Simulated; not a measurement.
## LaHg₂ (AlB2-type structure)

Level of theory: DFT, PBE, scalar-relativistic, no spin polarisation; plane waves to 420 eV with PAW datasets, Γ-centred 10×10×8 mesh, 0.05 eV Gaussian smearing; PAW files: the program's generated set soft_2.

```
La Hg
1.0
     5.09486    0.00000    0.00000
    -2.54743    4.41228    0.00000
     0.00000    0.00000    3.59204
La Hg
1 2
Cartesian
  0.0000 0.0000 0.0000
  0.0000 2.9415 1.7960
  2.5474 1.4708 1.7960
```

The start was a prototype's sites filled with these elements; the Crystallography Open Database holds the compound in this structure.

Task: Which orbitals carry the states at the Fermi level, and how many states are there?

Result: Within 0.1 eV of it: La 5d 76 %, La 4f 12 % (shares among the projected shells, which hold 74 % of the states there). The density of states at the Fermi level is about 2.4 states/eV per cell, averaged over 0.3 eV.

Density of states (tetrahedra, averaged over 0.3 eV; states/eV per cell of 3 atoms; energy in eV from the Fermi level; projections on Löwdin-orthogonalised atomic orbitals, summed over sites):

| E | total | Hg 5d | La 4f | La 5d | Hg 6s | La 6s |
| --- | --- | --- | --- | --- | --- | --- |
| -7.60 | 13.3 | 12.6 | 0.0 | 0.2 | 0.3 | 0.1 |
| -7.30 | 9.6 | 8.9 | 0.0 | 0.2 | 0.4 | 0.1 |
| -7.00 | 11.5 | 10.8 | 0.0 | 0.2 | 0.4 | 0.1 |
| -6.70 | 15.1 | 14.7 | 0.0 | 0.1 | 0.2 | 0.1 |
| -6.40 | 4.7 | 4.4 | 0.0 | 0.0 | 0.2 | 0.1 |
| -6.10 | 0.9 | 0.6 | 0.0 | 0.0 | 0.2 | 0.1 |
| -5.80 | 0.7 | 0.2 | 0.0 | 0.0 | 0.3 | 0.1 |
| -5.50 | 0.9 | 0.2 | 0.0 | 0.1 | 0.5 | 0.1 |
| -5.20 | 1.2 | 0.3 | 0.0 | 0.1 | 0.7 | 0.1 |
| -4.90 | 1.4 | 0.3 | 0.0 | 0.2 | 0.8 | 0.1 |
| -4.60 | 1.4 | 0.2 | 0.0 | 0.3 | 0.8 | 0.1 |
| -4.30 | 0.8 | 0.1 | 0.0 | 0.2 | 0.4 | 0.0 |
| -4.00 | 0.8 | 0.1 | 0.0 | 0.2 | 0.4 | 0.0 |
| -3.70 | 0.8 | 0.1 | 0.0 | 0.2 | 0.4 | 0.0 |
| -3.40 | 0.7 | 0.0 | 0.0 | 0.2 | 0.4 | 0.0 |
| -3.10 | 0.6 | 0.0 | 0.0 | 0.2 | 0.3 | 0.0 |
| -2.80 | 0.5 | 0.0 | 0.0 | 0.2 | 0.3 | 0.0 |
| -2.50 | 0.4 | 0.0 | 0.0 | 0.2 | 0.2 | 0.0 |
| -2.20 | 0.5 | 0.0 | 0.0 | 0.2 | 0.2 | 0.1 |
| -1.90 | 0.6 | 0.0 | 0.0 | 0.2 | 0.1 | 0.2 |
| -1.60 | 0.5 | 0.0 | 0.0 | 0.2 | 0.1 | 0.2 |
| -1.30 | 1.2 | 0.0 | 0.0 | 0.5 | 0.1 | 0.3 |
| -1.00 | 2.6 | 0.0 | 0.1 | 1.3 | 0.1 | 0.5 |
| -0.70 | 2.4 | 0.0 | 0.1 | 1.3 | 0.1 | 0.2 |
| -0.40 | 1.4 | 0.0 | 0.1 | 0.8 | 0.1 | 0.1 |
| -0.10 | 2.3 | 0.0 | 0.2 | 1.3 | 0.1 | 0.0 |
| 0.20 | 2.9 | 0.1 | 0.3 | 1.8 | 0.1 | 0.1 |
| 0.50 | 2.6 | 0.1 | 0.4 | 1.5 | 0.1 | 0.1 |
| 0.80 | 2.1 | 0.1 | 0.7 | 1.0 | 0.1 | 0.1 |
| 1.10 | 3.8 | 0.1 | 2.6 | 0.8 | 0.1 | 0.1 |
| 1.40 | 15.7 | 0.1 | 14.2 | 0.9 | 0.1 | 0.1 |
| 1.70 | 25.3 | 0.1 | 23.5 | 1.1 | 0.1 | 0.2 |
| 2.00 | 4.2 | 0.0 | 1.9 | 1.6 | 0.1 | 0.2 |
| 2.30 | 3.6 | 0.1 | 0.9 | 2.0 | 0.3 | 0.1 |
| 2.60 | 3.2 | 0.0 | 0.4 | 2.1 | 0.3 | 0.1 |
| 2.90 | 3.3 | 0.0 | 0.3 | 2.1 | 0.3 | 0.1 |
| 3.20 | 2.5 | 0.0 | 0.2 | 1.3 | 0.4 | 0.1 |
| 3.50 | 1.7 | 0.0 | 0.1 | 0.9 | 0.3 | 0.1 |
| 3.80 | 2.9 | 0.0 | 0.1 | 1.5 | 0.4 | 0.2 |
| 4.10 | 2.0 | 0.0 | 0.1 | 0.9 | 0.2 | 0.1 |
| 4.40 | 1.5 | 0.0 | 0.0 | 0.5 | 0.1 | 0.1 |
| 4.70 | 2.7 | 0.0 | 0.1 | 0.8 | 0.3 | 0.3 |
| 5.00 | 2.1 | 0.0 | 0.0 | 0.5 | 0.2 | 0.2 |
| 5.30 | 2.2 | 0.0 | 0.0 | 0.4 | 0.1 | 0.1 |
| 5.60 | 2.1 | 0.0 | 0.0 | 0.4 | 0.1 | 0.1 |
| 5.90 | 1.4 | 0.0 | 0.0 | 0.3 | 0.1 | 0.1 |

The calculation's cell holds 51 valence electrons, an odd number. Without magnetic order each band takes two, so one stays part-filled and the crystal must be a metal. (Only strong correlation, outside this picture, could make a Mott insulator of it.)

For elements this heavy, spin–orbit coupling would shift levels and gaps; it isn't included here. The relaxed cell is 4 % larger in volume than the cell of this structure in the Crystallography Open Database (25.83 Å³/atom, 1951).

Timing: the PBE single point behind this (3 atoms in its input) took 47 s (wall time) on 2 threads of Arm Neoverse N1, with a peak memory of 0.63 GiB. Launch command: `dft run input.yaml --threads 2 --pin off --max-ram 2662MiB --backend cpu --events-out ev --progress --plain --runs-dir out`. The host was shared, and the program was a development build.
